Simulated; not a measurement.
## Zn₄S₃O (P-4m2) at 2 levels of theory

One geometry, relaxed with PBE; plane waves with PAW potentials, scalar-relativistic. No spin polarisation. Gaps are the least over mesh and band path; pressure is positive in compression.

Space group P-4m2 (No. 115). a = 3.732 Å, b = 3.732 Å, c = 10.270 Å, α = 90.00°, β = 90.00°, γ = 90.00°
```csv
atom,site,symmetry,x,y,z
Zn,2g,2mm.,0.5000,0.0000,0.5910
Zn,2g,2mm.,0.0000,0.5000,0.8629
S,2e,2mm.,0.0000,0.0000,0.7266
S,1b,-4m2,0.5000,0.5000,0.0000
O,1c,-4m2,0.5000,0.5000,0.5000
```

```
level  cutoff (eV)  k mesh  gap (eV)  pressure (GPa)
  PBE          420   8×8×4      1.35             0.0
```

Question: What comes out on the same cell with r2SCAN?

Answer:
```tsv
level	cutoff (eV)	k mesh	gap (eV)	pressure (GPa)
r2SCAN	500	8×8×4	1.83	-2.8
```

The cell was found from a structure generator's guess, not taken from experiment.

Time and hardware: 3 of the runs behind this (inputs of 8 atoms) took 33 s to 2.3 min of wall time each, on one thread of AMD EPYC 9R45 (Zen 5). The hosts were shared, so the times are rough. The program was a development build.
